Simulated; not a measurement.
**A strain series on InP (zincblende): uniaxial along [111], other directions held**

InP built on the zincblende prototype, relaxed with r2SCAN in a PAW code, then strained (uniaxial along [111], other directions held; changes of length per length, axes as in the cell below) with the atoms relaxed again within the symmetry that is left. Space group F-43m (No. 216), cubic; a = 5.908 Å in the conventional setting, 25.77 Å³ an atom. In has 4 P at 2.56 Å; P has 4 In at 2.56 Å. Calculated for a static, non-magnetic cell.

```yaml
crystal:
  lattice:
    - [0.00000, 2.95379, 2.95379]
    - [2.95379, 0.00000, 2.95379]
    - [2.95379, 2.95379, 0.00000]
  atoms:
    - { symbol: In, position: [0.00000, 0.00000, 0.00000] }
    - { symbol: P, position: [0.25000, 0.25000, 0.25000] }
```

Gaps are the least over each mesh (PBE 8×8×8, r2SCAN 8×8×8, HSE06 6×6×6 when unstrained) and the special points, which keep their unstrained names; stress is the change from the unstrained cell, compression positive.

```
strain (%)  gap, PBE (eV)  gap, r2SCAN (eV)  gap, HSE06 (eV)  edges, HSE06  stress along the strain, r2SCAN (GPa)  energy rise, r2SCAN (meV/atom)
     -4.95          0.603             1.034            1.376             Γ                                  +6.81                            26.4
     -1.87          0.601             1.043            1.379             Γ                                  +2.45                             3.6
       0.0          0.586             1.026            1.357             Γ                                   0.00                             0.0
      +5.8          0.131             0.521            0.832             Γ                                  -6.68                            32.8
```

Question: Estimate the row for a strain of -2.29 %.

Answer:
```
strain (%)  gap, PBE (eV)  gap, r2SCAN (eV)  gap, HSE06 (eV)  edges, HSE06  stress along the strain, r2SCAN (GPa)  energy rise, r2SCAN (meV/atom)
     -2.29          0.604             1.044            1.382             Γ                                  +3.03                             5.5
```

Between zero and the nearest strains the slope of the HSE06 gap against strain is -0.012 eV per percent for negative and -0.091 for positive strain.

Spin-orbit coupling is left out, which matters wherever the heavy atoms make up the band edges.

The meshes of the hybrids are coarse, so their gaps aren't converged to the digits shown.

Wall times with 2 atoms in the input: PBE single point (5 runs), 1.5 to 3.2 s each; r2SCAN single point (5 runs), 3.7 to 6.7 s each; HSE06 single point (5 runs), 36 s to 1.9 min each. They ran on 4 threads of Arm Neoverse N1 or Intel Xeon at 2.5 GHz (Skylake/Cascade Lake), where recorded. Launch command of the longest: `dft run input.yaml --threads 4 --pin off --max-ram 4608MiB --backend cpu --events-out ev --progress --plain --runs-dir out`. The times give a sense of scale, and aren't a controlled comparison. Some hosts were shared, so the times are rough. The program was a development build.
